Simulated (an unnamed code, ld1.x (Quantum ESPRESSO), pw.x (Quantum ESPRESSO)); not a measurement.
## pw.x on bcc Au: one setting changed

Potential: norm-conserving Troullier–Martins (Kleinman–Bylander form), ld1.x (Quantum ESPRESSO) 7.5, LDA (PW92); core [Xe] 4f14, reference 5d10 6s1 6p0; waves: 6s (bound): rc 2.55 bohr; 5d (bound): rc 1.90 bohr; 6p (bound, empty): rc 3.75 bohr; local part: the p channel; core correction: a·sin(br)/r model core, default radius (core density twice the valence density).

The reference run (k-mesh 14³, cutoffs 85/340 Ry, Fermi–Dirac 0.01 Ry, mixing_beta 0.4, conv_thr 1e-9, no spin) gives 2.40 GPa at 16.597 Å³/atom, where all-electron LAPW gives 0.01 GPa. This run, with its own iteration cap, changes tot_charge to 3, a wrong or extreme entry chosen on purpose.

```
&control
  calculation='scf', prefix='x', pseudo_dir='./', outdir='./tmp', tstress=.true., disk_io='none'
/
&system
  ibrav=0, nat=1, ntyp=1, ecutwfc=85, ecutrho=340, nbnd=13,
  occupations='smearing', smearing='fd', degauss=0.01, tot_charge=3
/
&electrons
  conv_thr=1e-09, mixing_beta=0.4, electron_maxstep=70
/
ATOMIC_SPECIES
Au 1.0 Au.UPF
CELL_PARAMETERS angstrom
  -1.60690376 1.60690376 1.60690376
  1.60690376 -1.60690376 1.60690376
  1.60690376 1.60690376 -1.60690376
ATOMIC_POSITIONS crystal
Au 0.0000 0.0000 0.0000
K_POINTS automatic
14 14 14 0 0 0
```

```bash
pw.x < Au.scf.in > Au.scf.out
```

**Question.** How does the run end?

**Answer.** It converges in 7 iterations; the free energy moves by -38.93 eV/atom and the pressure by -656.07 GPa. The cell is charged against a uniform background, so energy and pressure depend on the zero of the potential and are not those of the crystal.

```
Message from routine setup:
     using ibrav=0 with symmetry is DISCOURAGED, use correct ibrav instead
     lattice parameter (alat)  =       5.2596  a.u.
     unit-cell volume          =     112.0021 (a.u.)^3
     number of electrons       =         8.00
     number of Kohn-Sham states=           13
     kinetic-energy cutoff     =      85.0000  Ry
     charge density cutoff     =     340.0000  Ry
     scf convergence threshold =      1.0E-09
     Exchange-correlation= PW
     number of k points=   104  Fermi-Dirac smearing, width (Ry)=  0.0100
     iteration #  1     ecut=    85.00 Ry     beta= 0.40
     total energy              =     -94.65586092 Ry
     estimated scf accuracy    <       0.29527847 Ry
     iteration #  2     ecut=    85.00 Ry     beta= 0.40
     total energy              =     -94.67889288 Ry
     estimated scf accuracy    <       0.01737647 Ry
     iteration #  3     ecut=    85.00 Ry     beta= 0.40
     total energy              =     -94.68250748 Ry
     estimated scf accuracy    <       0.00002424 Ry
     iteration #  4     ecut=    85.00 Ry     beta= 0.40
     total energy              =     -94.68251024 Ry
     estimated scf accuracy    <       0.00000373 Ry
     iteration #  5     ecut=    85.00 Ry     beta= 0.40
     total energy              =     -94.68251081 Ry
     estimated scf accuracy    <       0.00000008 Ry
     iteration #  6     ecut=    85.00 Ry     beta= 0.40
     total energy              =     -94.68251082 Ry
     estimated scf accuracy    <          2.8E-09 Ry
     iteration #  7     ecut=    85.00 Ry     beta= 0.40
     the Fermi energy is    10.8648 ev
!    total energy              =     -94.68251082 Ry
     estimated scf accuracy    <          1.5E-11 Ry
     smearing contrib. (-TS)   =      -0.01679942 Ry
     The total energy is F=E-TS. E is the sum of the following terms:
     one-electron contribution =       7.52003792 Ry
     hartree contribution      =       5.40264585 Ry
     xc contribution           =     -35.08195951 Ry
     ewald contribution        =     -72.50643567 Ry
     convergence has been achieved in   7 iterations
          total   stress  (Ry/bohr**3)                   (kbar)     P=    -6536.72
     Message from routine punch:
     Nothing written, as per user request (disk_io='none')
```

The run took about 13 s on one core of a shared host (Neoverse-V1, 32 threads, 247 GiB, load 63).
